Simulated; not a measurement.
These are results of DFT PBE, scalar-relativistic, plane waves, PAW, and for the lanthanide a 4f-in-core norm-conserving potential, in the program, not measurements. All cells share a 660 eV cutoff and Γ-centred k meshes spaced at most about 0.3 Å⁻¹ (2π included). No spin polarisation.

Temperature and zero-point effects are left out.

Two forms of PrYSe3 were relaxed alike.

A.

```yaml
crystal:
  lattice:
    - [5.71136, 0.00000, 0.00000]
    - [0.00000, 4.52504, 0.00000]
    - [-2.83421, 0.00000, 6.99925]
  atoms:
    - { symbol: Pr, position: [0.85099, 0.00000, 0.19232] }
    - { symbol: Y, position: [0.52166, 0.50000, 0.53604] }
    - { symbol: Se, position: [0.40582, 0.00000, 0.30278] }
    - { symbol: Se, position: [0.71471, 0.50000, 0.92296] }
    - { symbol: Se, position: [0.99682, 0.50000, 0.48590] }
```

B.

```yaml
crystal:
  lattice:
    - [3.83343, 2.21323, 6.32749]
    - [-3.83343, 2.21323, 6.32749]
    - [0.00000, -4.42647, 6.32749]
  atoms:
    - { symbol: Pr, position: [0.00000, 0.00000, 0.00000] }
    - { symbol: Pr, position: [0.50000, 0.50000, 0.50000] }
    - { symbol: Y, position: [0.25000, 0.25000, 0.25000] }
    - { symbol: Y, position: [0.75000, 0.75000, 0.75000] }
    - { symbol: Se, position: [0.89482, 0.60518, 0.25000] }
    - { symbol: Se, position: [0.25000, 0.89482, 0.60518] }
    - { symbol: Se, position: [0.60518, 0.25000, 0.89482] }
    - { symbol: Se, position: [0.10518, 0.39482, 0.75000] }
    - { symbol: Se, position: [0.75000, 0.10518, 0.39482] }
    - { symbol: Se, position: [0.39482, 0.75000, 0.10518] }
```

Problem. Which is lower in energy, and by how much?

Solution. A is lower, by 185 meV/atom. A has space group Pm (No. 6), 36.2 Å³/atom and a gap of 2.13 eV on its mesh; B has space group R-3c (No. 167), 32.2 Å³/atom and a gap of 1.30 eV. Counting Se atoms around Pr and Y (those within 1.25 times the shortest such distance or 1.15 times the sum of covalent radii, 1.27 where that leaves under three), A has Pr 6, Y 5 and B has Pr 6, Y 3. The lower one is the more open, so pressure narrows the difference. In A, Pr is surrounded by 6 Se at 2.95–3.06 Å; Y has 5 Se at 2.71–2.88 Å; around Se on its first site lie 2 Y at 2.79 Å and 2 Pr at 2.96 Å; 2 more sites not described. In B, Pr is surrounded by 6 Se at 2.94 Å; Y has 3 Se at 2.72 Å; around Se lie 1 Y at 2.72 Å and 2 Pr at 2.94 Å. Both come from invented guesses.

Kohn–Sham gaps at this level usually fall short of measured ones. Cells relaxed within their symmetry can be saddle points.

The lanthanide is trivalent by construction, without f bands, f moments or other valences.
